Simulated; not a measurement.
The elements of this relaxed trial crystal are hidden behind letters.

```
lattice vectors (Å)
   2.1025    1.2139   17.1759
  -2.1025    1.2139   17.1759
   0.0000   -2.4278   17.1759
fractional positions
X 0.8997 0.8997 0.8997
X 0.1003 0.1003 0.1003
Z 0.7007 0.7007 0.7007
Z 0.2993 0.2993 0.2993
Z 0.5000 0.5000 0.5000
Q 0.4016 0.4016 0.4016
Q 0.0000 0.0000 0.0000
Q 0.5984 0.5984 0.5984
Q 0.2009 0.2009 0.2009
Q 0.7991 0.7991 0.7991
```

These are results of an electronic-structure code, DFT PBE, scalar-relativistic, plane waves, PAW, not measurements. Plane waves to 420 eV, a 12×12×12 mesh through Γ for the 10-atom cell and 0.01 eV Gaussian smearing; no spin polarisation.

- Space group: R-3m (No. 166)
- Conventional cell: a = 4.205 Å, c = 51.528 Å
- Volume per atom: 26.30 Å³
- Density: 6.44 g/cm³
- Energy over the elements: −0.491 eV/atom
- Gap on the 12×12×12 mesh of the 10-atom cell: 0.08 eV

Energies are uncorrected and count from the elements' standard states at the same level.

**Question.** X is a p-block element of period 5, Z is a p-block element of period 6 and Q is a p-block element of period 3. Which elements are they?

**Answer.** X = Sn, Z = Pb, Q = S, so the formula is Sn2Pb3S5. Density times volume gives a mean mass of 6.44 × 26.30/1.6605 = 102.0 u per atom, and this set has 101.9 u. Sn is surrounded by 6 S at 2.94 Å; Pb on a site of symmetry 3m is surrounded by 6 S at 2.99–3.00 Å; S on a site of symmetry 3m has 3 Sn at 2.94 Å and 3 Pb at 3.00 Å; 3 more sites not described. Other sets within the hints have nearly the same mass, so mass alone doesn't settle it; this one was computed.

Spin–orbit coupling, which can matter for Pb, is left out. A structure relaxed within its symmetry needn't be a true minimum.

Wall time of the runs with 10 atoms in the input, where recorded: PBE single point, 5 s; PBE cell relaxation, 3.5 min. They ran on 4 threads of Intel Xeon Platinum 8488C (Sapphire Rapids). Launch command: `dft run input.yaml --threads 4 --pin off --max-ram 8192MiB --backend cpu --events-out ev --progress --plain --runs-dir out`. This isn't a like-for-like benchmark. The hosts were shared, so the times are rough. The program was a development build.
